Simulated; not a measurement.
**Structures of BeSi3: which is lowest?**

Plane-wave DFT with scalar-relativistic PAW potentials, cutoff 420 eV, Γ-centred meshes chosen by cell and gap, Gaussian smearing with energies taken to zero width. Every cell was relaxed (cell and atoms) in a run of its own, within the symmetry of its start. Functional: PBE.

Relaxed structures (starts from databases or built by putting these elements on another compound's sites):
A. I4/mmm, 4 atoms in the computed cell, a = 3.790 Å, c = 7.107 Å; sites (symmetry × multiplicity) Be 4/mmm × 2, Si -4m2 × 4 + 4/mmm × 2; start: built
B. Pm-3n, 8 atoms in the computed cell, a = 4.719 Å; sites (symmetry × multiplicity) Be m-3. × 2, Si -4m.2 × 6; start: built
C. Pm-3m, 4 atoms in the computed cell, a = 3.712 Å; sites (symmetry × multiplicity) Be m-3m × 1, Si 4/mm.m × 3; start: built

Rank them by energy. Could pressure change the order?

| structure | group | E − E(lowest) (meV/atom) | V (Å³/atom) | gap on mesh (eV) |
| --- | --- | --- | --- | --- |
| A | I4/mmm | 0.0 | 12.76 | 0.00 |
| C | Pm-3m | 7.0 | 12.79 | 0.00 |
| B | Pm-3n | 87 | 13.14 | 0.00 |

A is lowest, 7 meV/atom under C. The two lowest differ in volume by under 3 %, too little for a first-order estimate of what pressure does to that pair (other pairs aren't weighed here); with rigid cells even 3 % in favour of the higher one would need about 3 GPa. Other structures may lie lower than all of these, and vibrations aren't counted.

Cost: 3 timed runs behind this (PBE cell relaxation; inputs of 4 to 8 atoms) took 7 s to 1.7 min of wall time each, on one thread of Intel Xeon 6975P-C (Granite Rapids). Launch command: `dft run input.yaml --threads 1 --pin off --max-ram 2560MiB --backend cpu --events-out ev --progress --plain --runs-dir out`. The hosts were shared, and the program was a development build.
